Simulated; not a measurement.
## Kick test of a cell of RbNiCl3

The cell was reached from a generator's guess, though it ends in a space group that the part of the Crystallography Open Database at hand lists for this formula.

The calculation used an electronic-structure code, DFT PBE, scalar-relativistic, plane waves, PAW. Plane waves to 420 eV, a k mesh through Γ of 6×6×6 on the computed 10-atom cell and Gaussian smearing (0.02 eV); collinear spin from starting moments 0.0 0.0 1.6 1.6 0.1 0.1 0.1 0.1 0.1 0.1 μB.

The cell below (10 atoms, space group P6_3/mmc (No. 194)) is relaxed within its symmetry.

```
CELL_PARAMETERS angstrom
7.11058 0.00000 0.00000
-3.55529 6.15794 0.00000
0.00000 0.00000 5.97102
ATOMIC_POSITIONS crystal
Rb 0.66667 0.33333 0.25000
Rb 0.33333 0.66667 0.75000
Ni 0.00000 0.00000 0.00000
Ni 0.00000 0.00000 0.50000
Cl 0.15399 0.84601 0.25000
Cl 0.30799 0.15399 0.75000
Cl 0.15399 0.30799 0.25000
Cl 0.84601 0.15399 0.75000
Cl 0.69201 0.84601 0.25000
Cl 0.84601 0.69201 0.75000
```

For the test it was strained at random (σ = 1.5 % a component), the atoms were moved at random (σ = 0.15 Å), and all was relaxed again on a coarse 2×3×3 mesh (in the run’s order of axes) with 0.10 eV smearing, with no symmetry imposed.

No Hubbard U is applied to the 3d shell of Ni. Another magnetic order may lie lower.

Q: What happens?

A: It returns, within 1 meV/atom of the unmoved cell on that mesh and with the same symmetry when read at 0.1 Å (P1 at 0.01 Å, so small strains and shifts remain). No instability shows in this cell; modes of other wave vectors, which need another repeat, aren't tested.

Wall-clock times with 10 atoms in the input, where recorded: PBE single point, 22 s; PBE cell relaxation (2 runs), 5.3 to 6.2 min each. They ran on one thread of Arm Neoverse V1. Launch command: `dft run input.yaml --threads 1 --pin off --max-ram 2560MiB --backend cpu --events-out ev --progress --plain --runs-dir out`. This isn't a like-for-like benchmark. The hosts were shared with other jobs. The program was a development build.
